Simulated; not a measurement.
**NiF2, rutile type: one geometry, two states**

An SCF can end in more than one state. Here NiF2, rutile type, a structure type of another compound, with these elements put in, is run from each state found earlier: which lies lowest, and what else changes?

All numbers below are computed with an electronic-structure code (DFT, r2SCAN, plane waves, PAW).

### 1 The system as given

The structure is tetragonal, space group P4_2/mnm (No. 136). The conventional cell has a = 4.539 Å, b = 4.539 Å, c = 2.984 Å, α = 90.00°, β = 90.00°, γ = 90.00°. Ni (site symmetry mmm) is surrounded by 6 F at 1.95 Å. Around F (site symmetry m2m) lie 3 Ni at 1.95 Å.

Structure file:

```
CELL_PARAMETERS angstrom
4.53948 0.00000 0.00000
0.00000 4.53948 0.00000
0.00000 0.00000 2.98404
ATOMIC_POSITIONS crystal
Ni 0.00000 0.00000 0.00000
Ni 0.50000 0.50000 0.50000
F 0.30400 0.30400 0.00000
F 0.69600 0.69600 0.00000
F 0.80400 0.19600 0.50000
F 0.19600 0.80400 0.50000
```

The states: A, Ni1 up, Ni2 down (collinear spin); B, Ni1 up, Ni2 up (collinear spin). Each run reads its own saved solution as saved_state.

### 2 State A: the run

File input.yaml:

```yaml
crystal:
  lattice:
    - [4.53948464, 0.0, 0.0]
    - [0.0, 4.53948464, 0.0]
    - [0.0, 0.0, 2.98403784]
  atoms:
    - { symbol: Ni, position: [0.0, 0.0, 0.0], spin: 2.0 }
    - { symbol: Ni, position: [0.5, 0.5, 0.5], spin: -2.0 }
    - { symbol: F, position: [0.304, 0.304, 0.0] }
    - { symbol: F, position: [0.696, 0.696, 0.0] }
    - { symbol: F, position: [0.804, 0.196, 0.5] }
    - { symbol: F, position: [0.196, 0.804, 0.5] }
kpoints:
  mp_grid: { grid: [5, 5, 8], shift: [0, 0, 0] }
  band_path:
    path:
      - [0.0, 0.0, 0.0]
      - [0.0, 0.5, 0.0]
      - [0.5, 0.5, 0.0]
      - [0.0, 0.0, 0.0]
      - [0.0, 0.0, 0.5]
      - [0.0, 0.5, 0.5]
      - [0.5, 0.5, 0.5]
      - [0.0, 0.0, 0.5]
      - [0.0, 0.5, 0.0]
      - [0.0, 0.5, 0.5]
      - [0.5, 0.5, 0.0]
    npoints: 6
magnetization:
  spin_polarized: true
scf:
  occupations: { method: fermi_dirac }
  lower_state_search: "off"
  max_iter: 200
hamiltonian:
  pseudopotentials: { kind: paw }
  xc: r2scan
basis:
  ecutwfc: 500
  fft_grid_basis: typed
output:
  forces: true
  stress: true
  eigenvalues: true
  bader: true
  populations: true
  elf: true
  write_potential: true
  volumetric_format: npy
  dos:
    e_range: [-12, 8]
    de: 0.05
    projected: { site_lists: { F: [F], Ni: [Ni] } }
checkpoint:
  read: saved_state
```

Standard output, cut to the lines that bear on the results:

```text
Warning: RAYON_NUM_THREADS=1 ignored (pool sized by the plan → 1); use --threads N
[...]
Pseudopotentials: kind: paw
Pseudopotential: Ni, paw, valence charge 18, recommended cutoff 500 eV (meta_gga), Ni.paw
Pseudopotential: F, paw, valence charge 7, recommended cutoff 500 eV (meta_gga), F.paw
Functional definition: r2SCAN
[...]
Crystal: 6 atoms, lattice volume = 61.492 Å³
Basis set: ecut = 500 eV, 1575 PW (Γ), exchange–correlation on 144×144×96 points (64 copies of the dense FFT grid, shifted against one another)
Bands: 41, of which v1, the nominal top of the filled ones, is band 32 counted from 1 (31 counted from 0)
Symmetry: 8 space group operations
Space group: Cmmm (ITA 65), of the structure as read, at distance tolerance 3.9e-5 Å
Magnetic group: BNS 136.498 (UNI 1158), of the structure as read, at distance tolerance 3.9e-5 Å
k-points: 45 of 200
[...]
Starting moments: Σ|m| = 4 μB on 2 of 6 sites; this step starts from the density that it was given
[...]
SCF iter   1: F=-14931.297238 eV  HF=-14929.169982 eV  |F-HF|=2.13e0  |Δ(HF+E_count)|=         —  Δρ=3.09e-2 (↑3.09e-2 ↓3.07e-2)  dr2=6.75e-2  dr2_τ=2.54e-2  dr2_m=2.63e-1  M=0.000 μB ∫|m|=3.815 μB  β_m=0.30  ethr=1.05e-4  ⟨swp⟩=2.0  Hψ=19412  notcnv=0
[...]
spin=Collinear: Resta preconditioning applied to the charge; magnetization (m = ρ↑ − ρ↓) channel mixes plain (no charge-response kernel on spin).
[...]
Free energy (F): -14931.375972 eV
[...]
E sigma→0 (E₀):  -14931.375972 eV
Entropy (-TS):   -0.000000 eV (-0.000 meV/atom)
Fermi energy:    9.288176 eV
[...]
--- Forces (eV/Å), atoms counted from 1 ---
  atom   1  Ni     0.00000000     0.00000000     0.00000000
  atom   2  Ni     0.00000000     0.00000000     0.00000000
  atom   3  F     -0.19873353    -0.19873353     0.00000000
  atom   4  F      0.19873353     0.19873353     0.00000000
  atom   5  F     -0.19872233     0.19872233     0.00000000
  atom   6  F      0.19872233    -0.19872233     0.00000000
[...]
--- Stress (GPa, compression-positive) ---
       10.531919      -0.000069       0.000000
       -0.000069      10.531919       0.000000
        0.000000       0.000000      13.774246
  P = ⅓ Tr σ = 11.6127 GPa (116.127 kbar)
--- Band table (eV; the first three rows and the last of 90) ---
[...]
--- Löwdin populations: 6 sites ---
  site symbol       q [e]    m [muB]
     0     Ni     16.6422     1.6924
     1     Ni     16.6422    -1.6924
     2      F      7.6350    -0.0470
     3      F      7.6350    -0.0470
     4      F      7.6350     0.0470
     5      F      7.6350     0.0470
  spilling = 0.002743 (of n_electrons = 64.000000)
--- Bader charges: 6 sites ---
  site symbol  charge [e]  shift [e]    m [muB]
     0     Ni      1.4745     0.0088     1.7291
     1     Ni      1.4745     0.0088    -1.7291
     2      F     -0.7372     0.0044    -0.0389
     3      F     -0.7372     0.0044    -0.0389
     4      F     -0.7372     0.0044     0.0389
     5      F     -0.7372     0.0044     0.0389
  estimated error of the sums over rays = 2.0e-4 e
```

It took 98 s on 1 thread of an x86-64 CPU, shared host; peak memory 0.68 GiB.

### 3 What state A looks like

States per cell by energy window, from dos.tsv and pdos.tsv (tetrahedra; eV from the Fermi level):

```
 from    to  total    up  down   F p  Ni d
-10.0  -9.0   0.91  0.46  0.46  0.72  0.10
 -9.0  -8.0   4.97  2.49  2.49  4.01  0.70
 -8.0  -7.0   6.16  3.08  3.08  4.96  1.06
 -7.0  -6.0   6.02  3.01  3.01  5.39  0.55
 -6.0  -5.0   5.79  2.90  2.90  5.37  0.39
 -5.0  -4.0   0.14  0.07  0.07  0.14  0.00
 -4.0  -3.0   3.28  1.64  1.64  0.25  3.00
 -3.0  -2.0   7.94  3.97  3.97  1.33  6.53
 -2.0  -1.0   4.78  2.38  2.38  0.66  4.08
 -1.0   0.0   0.00  0.00  0.00  0.00  0.00
  0.0   1.0   0.00  0.00  0.00  0.00  0.00
  1.0   2.0   2.67  1.33  1.33  0.29  2.29
  2.0   3.0   1.33  0.67  0.67  0.20  1.11
  3.0   4.0   0.08  0.04  0.04  0.00  0.00
  4.0   5.0   0.25  0.12  0.12  0.02  0.00
```

On the mesh the valence top lies at -1.61 eV and the conduction bottom at 1.51 eV on this scale.

Gathered by element (positive charge: electrons given up): Löwdin charges also hold the electrons that the projection spills.

```
element  atoms  Bader charge (e)  Bader volume (Å³)  Löwdin charge (e)  Bader moment, size (μB)
     Ni      2             +1.47                8.2              +1.36                     1.73
      F      4             -0.74               11.3              -0.63                     0.04
```

The Löwdin projection spills 0.3 % of the electrons and depends on the orbitals chosen; where it disagrees with Bader's partition, neither is an observable.

The main site moments: Ni1 up, Ni2 down.

### 4 Run from state B

Edit input.yaml of step 2 so:

```diff
@@ -7,3 +7,3 @@
     - { symbol: Ni, position: [0.0, 0.0, 0.0], spin: 2.0 }
-    - { symbol: Ni, position: [0.5, 0.5, 0.5], spin: -2.0 }
+    - { symbol: Ni, position: [0.5, 0.5, 0.5], spin: 2.0 }
     - { symbol: F, position: [0.304, 0.304, 0.0] }
@@ -14,16 +14,2 @@
   mp_grid: { grid: [5, 5, 8], shift: [0, 0, 0] }
-  band_path:
-    path:
-      - [0.0, 0.0, 0.0]
-      - [0.0, 0.5, 0.0]
-      - [0.5, 0.5, 0.0]
-      - [0.0, 0.0, 0.0]
-      - [0.0, 0.0, 0.5]
-      - [0.0, 0.5, 0.5]
-      - [0.5, 0.5, 0.5]
-      - [0.0, 0.0, 0.5]
-      - [0.0, 0.5, 0.0]
-      - [0.0, 0.5, 0.5]
-      - [0.5, 0.5, 0.0]
-    npoints: 6
 magnetization:
```

Standard output, cut to the lines that bear on the results:

```text
Warning: RAYON_NUM_THREADS=1 ignored (pool sized by the plan → 1); use --threads N
[...]
[... 4 set-up lines as earlier in the session ...]
[...]
Crystal: 6 atoms, lattice volume = 61.492 Å³
Basis set: ecut = 500 eV, 1575 PW (Γ), exchange–correlation on 144×144×96 points (64 copies of the dense FFT grid, shifted against one another)
Bands: 41, of which v1, the nominal top of the filled ones, is band 32 counted from 1 (31 counted from 0)
Symmetry: 16 space group operations
Space group: P42/mnm (ITA 136), of the structure as read, at distance tolerance 3.9e-5 Å
Magnetic group: BNS 136.495 (UNI 1155), of the structure as read, at distance tolerance 3.9e-5 Å
k-points: 30 of 200
[...]
  atom   6  F      0.17153925    -0.17153925     0.00000000
[...]
--- Stress (GPa, compression-positive) ---
       10.774039       0.000000       0.000000
        0.000000      10.774039       0.000000
        0.000000       0.000000      14.945101
  P = ⅓ Tr σ = 12.1644 GPa (121.644 kbar)
--- Band table (eV; the first three rows and the last of 60) ---
[...]
--- Löwdin populations: 6 sites ---
  site symbol       q [e]    m [muB]
     0     Ni     16.6324     1.7252
     1     Ni     16.6324     1.7252
     2      F      7.6395     0.1361
     3      F      7.6395     0.1361
     4      F      7.6395     0.1361
     5      F      7.6395     0.1361
  spilling = 0.002771 (of n_electrons = 64.000000)
--- Bader charges: 6 sites ---
  site symbol  charge [e]  shift [e]    m [muB]
     0     Ni      1.4820     0.0088     1.7713
     1     Ni      1.4820     0.0088     1.7713
     2      F     -0.7410     0.0044     0.1143
     3      F     -0.7410     0.0044     0.1143
     4      F     -0.7410     0.0044     0.1143
     5      F     -0.7410     0.0044     0.1143
  estimated error of the sums over rays = 1.9e-4 e
```

Wall time 76 s (1 thread of an x86-64 CPU, shared host); peak memory 0.63 GiB.

### 5 State B: levels and charges

States per cell by energy window, from dos.tsv and pdos.tsv (tetrahedra; eV from the Fermi level):

```
 from    to  total    up  down   F p  Ni d
-10.0  -9.0   0.69  0.62  0.08  0.54  0.09
 -9.0  -8.0   4.59  2.92  1.67  3.63  0.70
 -8.0  -7.0   5.79  3.38  2.41  4.75  0.91
 -7.0  -6.0   6.67  2.31  4.35  5.90  0.67
 -6.0  -5.0   5.84  2.67  3.18  5.38  0.43
 -5.0  -4.0   0.42  0.10  0.32  0.41  0.01
 -4.0  -3.0   3.46  3.46  0.00  0.29  3.11
 -3.0  -2.0   7.72  5.50  2.22  1.20  6.46
 -2.0  -1.0   4.81  1.04  3.78  0.76  4.03
 -1.0   0.0   0.00  0.00  0.00  0.00  0.00
  0.0   1.0   0.00  0.00  0.00  0.00  0.00
  1.0   2.0   1.84  0.00  1.84  0.12  1.64
  2.0   3.0   2.16  0.00  2.16  0.34  1.78
  3.0   4.0   0.07  0.05  0.02  0.00  0.00
  4.0   5.0   0.23  0.13  0.10  0.02  0.00
```

On the mesh the valence top lies at -1.26 eV and the conduction bottom at 1.22 eV on this scale.

Gathered by element (positive charge: electrons given up): Löwdin charges also hold the electrons that the projection spills.

```
element  atoms  Bader charge (e)  Bader volume (Å³)  Löwdin charge (e)  Bader moment, size (μB)
     Ni      2             +1.48                8.2              +1.37                     1.77
      F      4             -0.74               11.3              -0.64                     0.11
```

The Löwdin projection spills 0.3 % of the electrons and depends on the orbitals chosen; where it disagrees with Bader's partition, neither is an observable.

The main site moments: Ni1 up, Ni2 up.

### 6 Results

```
state  free energy (meV/atom)  largest site moment (μB)  size of the net moment (μB/cell)  gap (eV)  pressure (GPa)  largest force (eV/Å)  SCF cycles
    A                     0.0                      1.69                              0.00      3.08            11.6                  0.28          11
    B                    13.1                      1.72                              4.00      2.48            12.2                  0.24          14
```

State A wins by 13.1 meV per atom over B. Gaps that take in a band path and gaps read on the mesh alone aren't sampled alike. At the same volume their pressures differ by 0.6 GPa. Every run converged, so convergence alone does not show that a state is the lowest.

Caveats: gaps of Fe, Co and Ni magnets can come out low on these datasets.
